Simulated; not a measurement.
BiPd in the zincblende structure

Computed with an electronic-structure code (plane waves, PAW, 500 eV cutoff): r²SCAN, scalar-relativistic, no spin polarisation, 10×10×10 k-mesh, Gaussian smearing of 0.05 eV. The datasets are the program's generated set soft_2.

```xyz
2
Lattice="0.0000 3.0751 3.0751 3.0751 0.0000 3.0751 3.0751 3.0751 0.0000" Properties=species:S:1:pos:R:3 pbc="T T T"
Pd    0.0000    0.0000    0.0000
Bi    1.5375    1.5375    1.5375
```

This is a trial structure; measured cells of the compound in the Crystallography Open Database are in space groups Cmc21, P63/mmc.

The cell has space group F-43m (read at 0.01 Å). In it the stress is 0.02, 0.02, 0.02, 0.00, 0.00, 0.00 GPa and the largest force component 0.000 eV/Å. Each change below starts from this cell, without further relaxation. Stress is in GPa, positive in compression, in the order xx, yy, zz, yz, xz, xy; energies are counted from the cell above and are free energies with the smearing's entropy, which match forces and stress in a metal.

Q: What happens when atom 2 (Bi) is moved by 0.05 Å along z?

A: The energy changes by 8.7 meV per cell, and the force on it along the shift is -0.349 eV/Å (−F/u = 6.99 eV/Å²). Stress: 0.16, 0.16, -0.02, 0.00, 0.00, -1.47.
```tsv
atom	Fx (eV/Å)	Fy	Fz
Pd1	0.000	0.000	0.349
Bi2	0.000	0.000	-0.349
```
In a harmonic crystal the energy would rise by −½F·u = ½ × 6.99 × 0.05² eV = 8.7 meV, which matches.

Q: What stress follows from an engineering strain of 1 % in xz, atoms carried along?

A: 0.02, 0.08, 0.02, 0.00, -0.29, 0.00 GPa; the energy changes by 0.5 meV per cell.
| atom | Fx (eV/Å) | Fy | Fz |
| --- | --- | --- | --- |
| Pd1 | 0.000 | 0.106 | 0.000 |
| Bi2 | 0.000 | -0.106 | 0.000 |
The change of the stress over the strain gives a clamped-atom stiffness of about 29 GPa for this component.

Q: All atoms and the cell are disturbed at random:
```xyz
2
Lattice="0.0406 3.1194 3.1463 3.1293 0.0380 3.1489 3.1483 3.1410 0.0190" Properties=species:S:1:pos:R:3 pbc="T T T"
Pd   -0.1960    0.0227   -0.0231
Bi    1.7756    1.5519    1.6017
```
Give the energy change, the stress and the forces.

A: 526.2 meV per cell; stress -1.62, 3.39, 3.70, -10.37, 2.31, -2.26 GPa.
```
atom  Fx (eV/Å)      Fy      Fz
 Pd1      2.324  -0.856   0.953
 Bi2     -2.324   0.856  -0.953
```

Spin–orbit coupling, which matters for such heavy elements, is left out.

Timing: 4 timed runs behind this (r2SCAN single point; inputs of 2 atoms) needed 19 to 61 s of wall time each, on 2 threads of Arm Neoverse V2. Launch command: `dft run input.yaml --threads 2 --pin off --max-ram 2662MiB --backend cpu --events-out ev --progress --plain --runs-dir out`. The hosts were shared with other jobs. The program was a development build.
